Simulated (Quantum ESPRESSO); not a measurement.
# stanene, 1 layer: a series in biaxial strain, part 4 of 8

Wanted: a table for stanene, 1 layer against biaxial strain, and what can be fitted to it.

Quantum ESPRESSO 7.5; plane-wave DFT, PBE, GBRV ultrasoft pseudopotentials.

So far. Step 4 (Self-consistent run, -4 %): By band count these two levels touch or overlap: there is no gap, and they are no band edges. Step 6 (Bands along a path, -4 %): By band count these two levels touch or overlap: there is no gap, and they are no band edges.

## 7. SCF with pw.x, -4 %

Level of this step: plane-wave DFT, PBE, PseudoDojo fully relativistic norm-conserving pseudopotentials (Quantum ESPRESSO 7.5).

m0.soc.in reads:

```
&control
  prefix = 'm0.soc'
  outdir = './out'
  pseudo_dir = './pseudo'
  calculation = 'scf'
  tprnfor = .true.
/
&system
  ibrav = 0
  nat = 2
  ntyp = 1
  ecutwfc = 64
  ecutrho = 256
  occupations = 'smearing'
  smearing = 'fd'
  degauss = 0.002
  noncolin = .true.
  lspinorb = .true.
  nbnd = 34
/
&electrons
  conv_thr = 1e-07
  mixing_beta = 0.4
  electron_maxstep = 120
  mixing_mode = 'plain'
/
ATOMIC_SPECIES
  Sn  118.7100  Sn.dojo-fr-pbe-0.4-standard.upf
CELL_PARAMETERS angstrom
  4.41292567392000 0.00000000000000 0.00000000000000
  -2.20646283744000 3.82170573888000 0.00000000000000
  0.00000000000000 0.00000000000000 15.85000000000000
ATOMIC_POSITIONS crystal
  Sn  0.666666666700 0.333333333300 0.466181235300
  Sn  0.333333333300 0.666666666700 0.533818764700
K_POINTS automatic
  6 6 1 0 0 0
```

The run is started by

```
> OMP_NUM_THREADS=1 mpirun -n 4 pw.x -nk 2 -in m0.soc.in > m0.soc.out
```

What it wrote:

```text
[banner, memory and clock lines left out]
Program PWSCF v.7.5 starts
[citation notice left out]

[...]
Message from routine setup:
[...]
bravais-lattice index     =            0
     lattice parameter (alat)  =       8.3392  a.u.
     unit-cell volume          =    1803.8886 (a.u.)^3
     number of atoms/cell      =            2
     number of atomic types    =            1
     number of electrons       =        28.00
     number of Kohn-Sham states=           34
     kinetic-energy cutoff     =      64.0000  Ry
     charge density cutoff     =     256.0000  Ry
     scf convergence threshold =      1.0E-07
     mixing beta               =       0.4000
     number of iterations used =            8  plain     mixing
     Exchange-correlation= PBE
                           (   1   4   3   4   0   0   0)
     Non magnetic calculation with spin-orbit

[...]
PseudoPot. # 1 for Sn read from file:
     ./pseudo/Sn.dojo-fr-pbe-0.4-standard.upf
     Pseudo is Norm-conserving + core correction, Zval = 14.0
     Generated using ONCVPSP code by D. R. Hamann
     Using radial grid of 1668 points, 10 beta functions with:
                l(1) =   0
                l(2) =   0
                l(3) =   1
                l(4) =   1
                l(5) =   1
                l(6) =   1
                l(7) =   2
                l(8) =   2
                l(9) =   2
               l(10) =   2

     atomic species   valence    mass     pseudopotential
     Sn               14.00   118.71000     Sn( 1.00)

     12 Sym. Ops., with inversion, found

[...]
number of k points=     7  Fermi-Dirac smearing, width (Ry)=  0.0020
[...]
Dense  grid:   124761 G-vectors     FFT dimensions: (  45,  45, 160)

     Initial potential from superposition of free atoms

     starting charge      27.9968, renormalised to      28.0000

     negative rho (up, down):  4.004E-06 0.000E+00
     Starting wfcs are   36 randomized atomic wfcs

     per-process dynamical memory:   107.3 Mb

     Self-consistent Calculation

     iteration #  1     ecut=    64.00 Ry     beta= 0.40
     Davidson diagonalization with overlap
     ethr =  1.00E-02,  avg # of iterations =  3.0

     Threshold (ethr) on eigenvalues was too large:
     Diagonalizing with lowered threshold

     Davidson diagonalization with overlap
     ethr =  1.04E-04,  avg # of iterations =  4.6

     negative rho (up, down):  1.308E-07 0.000E+00

     total energy              =    -315.00234710 Ry
     estimated scf accuracy    <       0.03824592 Ry

     iteration #  2     ecut=    64.00 Ry     beta= 0.40
[...]
total energy              =    -315.00296981 Ry
     estimated scf accuracy    <       0.00654048 Ry

     iteration #  3     ecut=    64.00 Ry     beta= 0.40
[...]
total energy              =    -315.00358426 Ry
     estimated scf accuracy    <       0.00051292 Ry

     iteration #  4     ecut=    64.00 Ry     beta= 0.40
[...]
total energy              =    -315.00363848 Ry
     estimated scf accuracy    <       0.00005822 Ry

     iteration #  5     ecut=    64.00 Ry     beta= 0.40
[...]
total energy              =    -315.00364294 Ry
     estimated scf accuracy    <       0.00000040 Ry

     iteration #  6     ecut=    64.00 Ry     beta= 0.40
[...]
total energy              =    -315.00364321 Ry
     estimated scf accuracy    <       0.00000016 Ry

     iteration #  7     ecut=    64.00 Ry     beta= 0.40
[...]
End of self-consistent calculation

          k = 0.0000 0.0000 0.0000 ( 15689 PWs)   bands (ev):

   -22.9477 -22.9477 -22.9321 -22.9321 -22.8776 -22.8776 -22.8245 -22.8245
   -21.9831 -21.9831 -21.9226 -21.9226 -21.8416 -21.8416 -21.7400 -21.7400
   -21.7057 -21.7057 -21.6472 -21.6472 -10.7139 -10.7139  -4.5979  -4.5979
    -1.0851  -1.0851  -0.5719  -0.5719   0.3489   0.3489   0.4014   0.4014
     2.4119   2.4119

          k = 0.0000 0.1925 0.0000 ( 15657 PWs)   bands (ev):

   -22.9452 -22.9452 -22.9316 -22.9316 -22.8730 -22.8730 -22.8240 -22.8240
   -21.9720 -21.9720 -21.9251 -21.9251 -21.8318 -21.8318 -21.7772 -21.7772
   -21.6852 -21.6852 -21.6542 -21.6542 -10.4396 -10.4396  -4.7477  -4.7477
    -2.4991  -2.4991  -1.3309  -1.3309   0.4256   0.4256   1.2857   1.2857
     2.7683   2.7683

[...]
the Fermi energy is    -1.1687 ev

!    total energy              =    -315.00364323 Ry
     estimated scf accuracy    <       0.00000005 Ry
     smearing contrib. (-TS)   =      -0.00004935 Ry
     internal energy E=F+TS    =    -315.00359389 Ry

     The total energy is F=E-TS. E is the sum of the following terms:
     one-electron contribution =    -696.25796335 Ry
     hartree contribution      =     355.35162919 Ry
     xc contribution           =     -88.00263402 Ry
     ewald contribution        =     113.90537430 Ry

     convergence has been achieved in   7 iterations

     Forces acting on atoms (cartesian axes, Ry/au):

     atom    1 type  1   force =    -0.00000000   -0.00000000   -0.00194320
     atom    2 type  1   force =     0.00000000    0.00000000    0.00194320

     Total force =     0.002748     Total SCF correction =     0.000151

[...]
```

The job ended after 37 s (4 MPI ranks of Arm Neoverse V1, shared host; peak memory 0.82 GiB; 2.4 min of CPU time).

This step gave:

| Quantity | Value |
| --- | --- |
| free energy | -4285.8429 eV |
| energy at zero smearing | -4285.8426 eV |
| Fermi energy | -1.169 eV |
| valence top, on the run's zero | -0.5719 eV |
| conduction bottom, on the run's zero | -1.285 eV |

By band count these two levels touch or overlap: there is no gap, and they are no band edges.

## 8. Bands along a path, -4 %

m0.soc.bands.in reads:

```
&control
  prefix = 'm0.soc.bands'
  outdir = './out'
  pseudo_dir = './pseudo'
  calculation = 'bands'
/
&system
  ibrav = 0
  nat = 2
  ntyp = 1
  ecutwfc = 64
  ecutrho = 256
  occupations = 'smearing'
  smearing = 'fd'
  degauss = 0.002
  noncolin = .true.
  lspinorb = .true.
  nbnd = 34
/
&electrons
  conv_thr = 1e-07
  mixing_beta = 0.4
  electron_maxstep = 120
  mixing_mode = 'plain'
/
ATOMIC_SPECIES
  Sn  118.7100  Sn.dojo-fr-pbe-0.4-standard.upf
CELL_PARAMETERS angstrom
  4.41292567392000 0.00000000000000 0.00000000000000
  -2.20646283744000 3.82170573888000 0.00000000000000
  0.00000000000000 0.00000000000000 15.85000000000000
ATOMIC_POSITIONS crystal
  Sn  0.666666666700 0.333333333300 0.466181235300
  Sn  0.333333333300 0.666666666700 0.533818764700
K_POINTS crystal_b
4
  0.0000000000 0.0000000000 0.0000000000 10
  0.5000000000 0.0000000000 0.0000000000 10
  0.3333333333 0.3333333333 0.0000000000 10
  0.0000000000 0.0000000000 0.0000000000 1
```

The run is started by

```
> cp -r out/m0.soc.save out/m0.soc.bands.save
> cp out/m0.soc.xml out/m0.soc.bands.xml
> OMP_NUM_THREADS=1 mpirun -n 4 pw.x -nk 4 -in m0.soc.bands.in > m0.soc.bands.out
```

What it wrote:

```text
[banner, memory and clock lines left out]
Program PWSCF v.7.5 starts
[citation notice left out]

[...]
Message from routine setup:
[...]
bravais-lattice index     =            0
     lattice parameter (alat)  =       8.3392  a.u.
     unit-cell volume          =    1803.8886 (a.u.)^3
     number of atoms/cell      =            2
     number of atomic types    =            1
     number of electrons       =        28.00
     number of Kohn-Sham states=           34
     kinetic-energy cutoff     =      64.0000  Ry
     charge density cutoff     =     256.0000  Ry
     Exchange-correlation= PBE
                           (   1   4   3   4   0   0   0)
     Non magnetic calculation with spin-orbit

[...]
PseudoPot. # 1 for Sn read from file:
     ./pseudo/Sn.dojo-fr-pbe-0.4-standard.upf
     Pseudo is Norm-conserving + core correction, Zval = 14.0
     Generated using ONCVPSP code by D. R. Hamann
     Using radial grid of 1668 points, 10 beta functions with:
                l(1) =   0
                l(2) =   0
                l(3) =   1
                l(4) =   1
                l(5) =   1
                l(6) =   1
                l(7) =   2
                l(8) =   2
                l(9) =   2
               l(10) =   2

     atomic species   valence    mass     pseudopotential
     Sn               14.00   118.71000     Sn( 1.00)

     12 Sym. Ops., with inversion, found

[...]
number of k points=    31  Fermi-Dirac smearing, width (Ry)=  0.0020
[...]
Dense  grid:   124761 G-vectors     FFT dimensions: (  45,  45, 160)

     The potential is recalculated from file :
     ./out/m0.soc.bands.save/charge-density

     Starting wfcs are   36 randomized atomic wfcs

     Band Structure Calculation
     Davidson diagonalization with overlap

     ethr =  3.57E-10,  avg # of iterations = 33.8

     End of band structure calculation

          k = 0.0000 0.0000 0.0000 ( 15689 PWs)   bands (ev):

   -22.9454 -22.9454 -22.9297 -22.9297 -22.8752 -22.8752 -22.8222 -22.8222
   -21.9808 -21.9808 -21.9202 -21.9202 -21.8393 -21.8393 -21.7377 -21.7377
   -21.7034 -21.7034 -21.6449 -21.6449 -10.7133 -10.7133  -4.5975  -4.5975
    -1.0846  -1.0846  -0.5715  -0.5715   0.3496   0.3496   0.4017   0.4017
     2.4121   2.4121

          k = 0.0500 0.0289 0.0000 ( 15633 PWs)   bands (ev):

   -22.9450 -22.9450 -22.9297 -22.9297 -22.8747 -22.8747 -22.8220 -22.8220
   -21.9796 -21.9796 -21.9204 -21.9204 -21.8382 -21.8382 -21.7431 -21.7431
   -21.6993 -21.6993 -21.6455 -21.6455 -10.6885 -10.6885  -4.6009  -4.6009
    -1.2960  -1.2960  -0.7776  -0.7776   0.3895   0.3895   0.7055   0.7055
     2.4238   2.4238

[...]
```

Run time: 93 s. Hardware: 4 MPI ranks; peak memory 0.84 GiB.

Numbers from this step:

* valence top, on the run's zero: -0.5715 eV
* conduction bottom, on the run's zero: -1.284 eV

Band numbers count within the set of bands kept for display. Electronic bands along the path, in eV, zero at the Fermi level; # counts the bands kept:

| point | #5 | #6 | #7 | #8 | #9 | #10 | #11 | #12 |
| --- | --- | --- | --- | --- | --- | --- | --- | --- |
| Γ | 0.08 | 0.08 | 0.60 | 0.60 | 1.52 | 1.52 | 1.57 | 1.57 |
| halfway | -1.74 | -1.74 | -0.55 | -0.55 | 1.45 | 1.45 | 2.27 | 2.27 |
| M | -1.20 | -1.20 | -1.15 | -1.15 | 0.38 | 0.38 | 2.10 | 2.10 |
| halfway | -2.21 | -2.21 | -0.75 | -0.75 | 0.30 | 0.30 | 3.58 | 3.58 |
| K | -2.78 | -2.78 | -0.21 | -0.21 | -0.12 | -0.12 | 3.44 | 3.44 |
| halfway | -1.64 | -1.64 | -1.24 | -1.24 | 1.41 | 1.41 | 3.45 | 3.45 |
| Γ | 0.08 | 0.08 | 0.60 | 0.60 | 1.52 | 1.52 | 1.57 | 1.57 |

By band count these two levels touch or overlap: there is no gap, and they are no band edges.

(Part 4 of 8 ends here.)

[Logs are printed without paths, hosts, clocks, repeated set-up lines and the standing remarks that a program may print on its own settings, such as how far it seeks lower states.]

[Hosts, paths, dates, database ids (printed as entryN), source tags and the programs' standing remarks are cut or masked in the printed files.]

[Maps of the electrostatic potential energy from the unnamed code leave out the sawtooth potential of an applied field or a dipole correction, so their vacuum need not be flat; planar profiles and work functions include it.]
